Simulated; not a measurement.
An input:

```yaml
crystal:
  lattice:
    - [0.0, 2.4909911999, 2.4909911999]
    - [2.4909911999, 0.0, 2.4909911999]
    - [2.4909911999, 2.4909911999, 0.0]
  atoms:
    - { symbol: Mn, position: [0.125, 0.125, 0.125] }
    - { symbol: Mn, position: [0.875, 0.875, 0.875] }
hamiltonian:
  xc: revpbe
  pseudopotentials:
    kind: paw
    paw:
      Mn: "pseudopotentials/Mn.paw"
basis:
  ecutwfc: 420
  fft_grid_basis: typed
kpoints:
  mp_grid: { grid: [12, 12, 12], shift: [0, 0, 0] }
magnetization:
  spin_polarized: false
scf:
  occupations: { method: fermi_dirac, width: 0.1 }
  lower_state_search: "off"
output:
  stress: true
```

Output

```
Engine: dft, x86_64-unknown-linux-gnu
Pseudopotentials: kind: paw
Pseudopotential: Mn, paw, valence charge 15, recommended cutoff 420 eV (normal) 
Functional definition: revPBE
  parameter kappa = 1.245
  parameter beta = 0.06672455060314922
  exchange = pbe_x(kappa = kappa, mu = beta*pi^2/3)
  correlation = pbe_c(beta = beta)
Crystal: 2 atoms, lattice volume = 30.913 Å³
Basis set: ecut = 420 eV, 609 PW (Γ)
Bands: 19, of which v1, the nominal top of the filled ones, is band 15 counted from 1 (14 counted from 0)
Symmetry: 48 space group operations
Space group: Fd-3m (ITA 227), of the structure as read, at distance tolerance 3.1e-5 Å
k-points: 72 of 1728
Non-local potential: Mn, projectors of the file, l = 0: 3, l = 1: 2, l = 2: 3, l = 3: 1
PAW form: soft (Blöchl's): semilocal exchange-correlation on the pseudo side does not see the compensation charge
PAW frozen core: Mn, regenerated for the run's functional, and the local potential with it (the file was generated under x = pbe(κ = 0.804, μ = 0.2195149727645171), c = pbe(β = 0.06672455060314922))
PAW one-centre angular grid: Mn, 590 points (default); XC on 64 Gauss nodes
Initial density: superposition of atomic densities (neutral atoms: chi_scale 0, normalization atom), corrected by the library's trained network
Initial wavefunctions: pseudopotential atomic-orbital guess
Functional: x = revpbe(κ = 1.245, μ = 0.2195149727645171), c = pbe(β = 0.06672455060314922)
SCF iter   1: F=—  HF=-7801.483477 eV  |F-HF|=—  |Δ(HF+E_count)|=         —  Δρ=6.74e-3  dr2=7.82e-3  ethr=1.77e-3  ⟨swp⟩=3.1  Hψ=5098  notcnv=0
SCF iter   2: F=—  HF=-7801.484745 eV  |F-HF|=—  |Δ(HF+E_count)|=   1.27e-3  Δρ=3.44e-3  dr2=1.70e-3  ethr=2.61e-5  ⟨swp⟩=2.4  Hψ=2964  notcnv=0
SCF iter   3: F=—  HF=-7801.485968 eV  |F-HF|=—  |Δ(HF+E_count)|=   1.22e-3  Δρ=1.29e-3  dr2=3.46e-4  ethr=5.67e-6  ⟨swp⟩=2.0  Hψ=1569  notcnv=0
SCF iter   4: F=—  HF=-7801.486220 eV  |F-HF|=—  |Δ(HF+E_count)|=   2.52e-4  Δρ=4.28e-4  dr2=7.48e-5  ethr=1.15e-6  ⟨swp⟩=2.0  Hψ=1862  notcnv=0
SCF iter   5: F=—  HF=-7801.486232 eV  |F-HF|=—  |Δ(HF+E_count)|=   1.21e-5  Δρ=1.05e-4  dr2=2.29e-6  ethr=2.49e-7  ⟨swp⟩=2.0  Hψ=1877  notcnv=0
SCF iter   6: F=—  HF=-7801.486233 eV  |F-HF|=—  |Δ(HF+E_count)|=   6.12e-7  Δρ=2.69e-5  dr2=1.06e-7  ethr=7.65e-9  ⟨swp⟩=2.1  Hψ=1902  notcnv=0
SCF iter   7: F=-7801.486233 eV  HF=-7801.486233 eV  |F-HF|=5.91e-9  |Δ(HF+E_count)|=   2.58e-8  Δρ=6.51e-6  dr2=1.22e-8  ethr=3.33e-10  ⟨swp⟩=4.2  Hψ=4972  notcnv=0
SCF 1 converged in 7 iterations: F = -7801.486233 eV  dr2 = 1.22e-8
SCF converged after 7 iterations
Free energy (F): -7801.486233 eV
Harris-Foulkes:  -7801.486233 eV  (|F-HF|=5.91e-9)
Internal energy: -7801.420686 eV  (E = F + TS)
E sigma→0 (E₀):  -7801.453460 eV
Entropy (-TS):   -0.065547 eV (-32.773 meV/atom)
Fermi energy:    12.774740 eV
--- Per-component energies (eV) ---
  E_band       = -526.693435
  E_kinetic    = 617.282477
  E_local      = -4388.415132  (includes V_loc(G=0)·N_el)
  E_nonlocal   = 480.785973
  E_hartree    = 1826.313857
  E_xc         = -228.087999
  E_vxc        = -291.677939  (∫ρ·V_xc dr)
  E_paw        = -2606.045795  (= ΣΔE_a)
  E_vpaw       = -597.305138  (= ΣTr[D̂ρ^β])
  E_aug_tail   = -0.000018  (compensation charges beyond the density's cutoff)
  E_ewald      = -3503.182985
  E_core_change = -0.071063  (= ΣΔE_core)
  E_smearing   = -0.065547  (= −TS)
  E_closure    = 0.000000  (closes the sum)
  Σ components = -7801.486233   (vs F -7801.486233, Δ=0.00e0)
--- Stress (GPa, compression-positive) ---
        0.010964      -0.000000       0.000000
       -0.000000       0.010964      -0.000000
        0.000000      -0.000000       0.010964
  P = ⅓ Tr σ = 0.0110 GPa (0.110 kbar)
```

Launched by

```sh
dft run input.yaml --threads 2 --pin off --max-ram 5120MiB --backend cpu --events-out ev --progress --plain --runs-dir out
```

On 2 threads of Intel(R) Xeon(R) Platinum 8259CL CPU @ 2.50GHz (Skylake/Cascade Lake) (shared host) this took about 2.2 s of wall time and 3.8 s of CPU time.
